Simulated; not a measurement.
An input:

```yaml
crystal:
  lattice:
    - [0.0, 2.9067478017, 2.9067478017]
    - [2.9067478017, 0.0, 2.9067478017]
    - [2.9067478017, 2.9067478017, 0.0]
  atoms:
    - { symbol: Nb, position: [0.125, 0.125, 0.125] }
    - { symbol: Nb, position: [0.875, 0.875, 0.875] }
hamiltonian:
  xc: pbesol
  pseudopotentials:
    kind: paw
    paw:
      Nb: "pseudopotentials/Nb.paw"
basis:
  ecutwfc: 420
  fft_grid_basis: typed
kpoints:
  mp_grid: { grid: [11, 11, 11], shift: [0, 0, 0] }
magnetization:
  spin_polarized: false
scf:
  occupations: { method: fermi_dirac, width: 0.1 }
  lower_state_search: "off"
output:
  stress: true
  write_density: true
  write_potential: true
  elf: true
  volumetric_format: npy
```

and its output:

```
Warning: the record states the generating functional pbe (its physics header spells it `PBE`), which answers neither for hamiltonian.xc's functional nor for the pbesol family's — results may be inconsistent (PPs are generated against a specific XC)
Engine: dft, aarch64-unknown-linux-gnu
Pseudopotentials: kind: paw
Pseudopotential: Nb, paw, valence charge 13, recommended cutoff 420 eV (normal) 
Functional definition: PBEsol
  exchange = pbesol_x
  correlation = pbesol_c
Crystal: 2 atoms, lattice volume = 49.119 Å³
Basis set: ecut = 420 eV, 941 PW (Γ)
Bands: 17, of which v1, the nominal top of the filled ones, is band 13 counted from 1 (12 counted from 0)
Symmetry: 48 space group operations
Space group: Fd-3m (ITA 227), of the structure as read, at distance tolerance 3.7e-5 Å
k-points: 56 of 1331
Non-local potential: Nb, projectors of the file, l = 0: 3, l = 1: 2, l = 2: 2, l = 3: 1
PAW form: soft (Blöchl's): semilocal exchange-correlation on the pseudo side does not see the compensation charge
PAW frozen core: Nb, regenerated for the run's functional, and the local potential with it (the file was generated under x = pbe(κ = 0.804, μ = 0.2195149727645171), c = pbe(β = 0.06672455060314922))
PAW one-centre angular grid: Nb, 590 points (default); XC on 64 Gauss nodes
Initial density: superposition of atomic densities (neutral atoms: chi_scale 0, normalization atom), corrected by the library's trained network
Initial wavefunctions: pseudopotential atomic-orbital guess
Functional: x = pbesol(κ = 0.804, μ = 0.12345679012345678), c = pbesol(β = 0.046)
SCF iter   1: F=—  HF=-8985.671052 eV  |F-HF|=—  |Δ(HF+E_count)|=         —  Δρ=6.99e-3  dr2=1.04e-2  ethr=1.77e-3  ⟨swp⟩=5.1  Hψ=4750  notcnv=0
SCF iter   2: F=—  HF=-8985.670192 eV  |F-HF|=—  |Δ(HF+E_count)|=   8.60e-4  Δρ=3.63e-3  dr2=2.61e-3  ethr=3.99e-5  ⟨swp⟩=1.0  Hψ=1408  notcnv=0
SCF iter   3: F=—  HF=-8985.670376 eV  |F-HF|=—  |Δ(HF+E_count)|=   1.84e-4  Δρ=3.74e-4  dr2=3.78e-5  ethr=1.00e-5  ⟨swp⟩=2.2  Hψ=1344  notcnv=0
SCF iter   4: F=—  HF=-8985.670400 eV  |F-HF|=—  |Δ(HF+E_count)|=   2.40e-5  Δρ=6.21e-5  dr2=3.08e-6  ethr=1.45e-7  ⟨swp⟩=2.5  Hψ=1442  notcnv=0
SCF iter   5: F=—  HF=-8985.670401 eV  |F-HF|=—  |Δ(HF+E_count)|=   2.63e-7  Δρ=1.46e-5  dr2=1.71e-7  ethr=1.18e-8  ⟨swp⟩=2.0  Hψ=1158  notcnv=0
SCF iter   6: F=-8985.670401 eV  HF=-8985.670401 eV  |F-HF|=6.84e-10  |Δ(HF+E_count)|=  6.26e-10  Δρ=2.83e-6  dr2=4.40e-9  ethr=3.85e-10  ⟨swp⟩=7.0  Hψ=5353  notcnv=0
SCF 1 converged in 6 iterations: F = -8985.670401 eV  dr2 = 4.40e-9
SCF converged after 6 iterations
Free energy (F): -8985.670401 eV
Harris-Foulkes:  -8985.670401 eV  (|F-HF|=6.84e-10)
Internal energy: -8985.561987 eV  (E = F + TS)
E sigma→0 (E₀):  -8985.616194 eV
Entropy (-TS):   -0.108414 eV (-54.207 meV/atom)
Fermi energy:    11.926727 eV
--- Per-component energies (eV) ---
  E_band       = -283.492936
  E_kinetic    = 792.842001
  E_local      = -2098.220798  (includes V_loc(G=0)·N_el)
  E_nonlocal   = 252.686674
  E_hartree    = 706.007049
  E_xc         = -345.947288
  E_vxc        = -421.184806  (∫ρ·V_xc dr)
  E_paw        = -6038.383363  (= ΣΔE_a)
  E_vpaw       = -221.628687  (= ΣTr[D̂ρ^β])
  E_aug_tail   = 0.000012  (compensation charges beyond the density's cutoff)
  E_ewald      = -2254.923693
  E_core_change = 0.377418  (= ΣΔE_core)
  E_smearing   = -0.108414  (= −TS)
  E_closure    = -0.000000  (closes the sum)
  Σ components = -8985.670401   (vs F -8985.670401, Δ=0.00e0)
--- Stress (GPa, compression-positive) ---
       -0.006418       0.000000       0.000000
        0.000000      -0.006418       0.000000
       -0.000000       0.000000      -0.006418
  P = ⅓ Tr σ = -0.0064 GPa (-0.064 kbar)
--- Band table (eV; the first three rows and the last of 56) ---
  k-point 0: bands = ["-42.5031", "-41.6917", "-18.9647", "-18.9647", "-18.9647", "-17.7005", "-17.7005", "-17.7005", "7.3897", "10.3224", "10.3224", "11.3688", "11.3688", "11.3688", "13.9201", "13.9201", "13.9201"]
  k-point 1: bands = ["-42.4914", "-41.7046", "-18.9783", "-18.9783", "-18.9646", "-17.7001", "-17.6854", "-17.6854", "7.5367", "10.2476", "10.2476", "11.3545", "11.5118", "11.5118", "13.6791", "13.8873", "13.8873"]
  k-point 2: bands = ["-42.4578", "-41.7410", "-19.0133", "-19.0133", "-18.9651", "-17.6981", "-17.6463", "-17.6463", "7.9534", "10.1476", "10.1476", "11.3355", "11.7384", "11.7384", "13.0830", "13.8773", "13.8773"]
  k-point 55: bands = ["-42.1440", "-42.0686", "-19.2940", "-19.2567", "-18.4197", "-18.2331", "-17.3809", "-17.3479", "9.2184", "9.3706", "11.2826", "11.6180", "12.3261", "12.6644", "12.8264", "12.9539", "16.1809"]
```

Run time: the PBEsol equation of state behind this (2 atoms in its input) took 1.3 s (wall time) on 2 threads (processor not recorded). The program was a development build.
